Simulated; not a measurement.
Relaxing GeSe in the rocksalt type

First guess:

```yaml
crystal:
  lattice:
    - [0.00000, 2.43005, 2.43005]
    - [2.43005, 0.00000, 2.43005]
    - [2.43005, 2.43005, 0.00000]
  atoms:
    - { symbol: Ge, position: [0.00000, 0.00000, 0.00000] }
    - { symbol: Se, position: [0.50000, 0.50000, 0.50000] }
```

The calculation used an electronic-structure code, DFT, PBE, PAW with the program's default frozen-core files, scalar-relativistic.

Cell and atoms relax within the symmetry of the start on a 12×12×12 k mesh with 0.08 eV Fermi–Dirac smearing.

The start is built from a prototype, known or not as a phase of this compound; the cutoff is 420 eV.

**Question.** What is the pressure of the first guess?

**Answer.** 66.8 GPa.

**Question.** What does it relax to?

**Answer.** a = 5.663 Å, b = 5.663 Å, c = 5.663 Å, α = 90.00°, β = 90.00°, γ = 90.00° (conventional cell), 22.70 Å³ per atom:
```
CELL_PARAMETERS angstrom
0.00000 2.83134 2.83134
2.83134 0.00000 2.83134
2.83134 2.83134 0.00000
ATOMIC_POSITIONS crystal
Ge 0.00000 0.00000 0.00000
Se 0.50000 0.50000 0.50000
```

**Question.** How much energy does the relaxation release?

**Answer.** 1185 meV/atom.

Timing: the run behind this (2 atoms in its input) took 33 s on one thread (processor not recorded). Command: `dft run input.yaml --threads 1 --pin off --max-ram 2048MiB --backend cpu --events-out ev --progress --plain --runs-dir out`. The program was a development build.
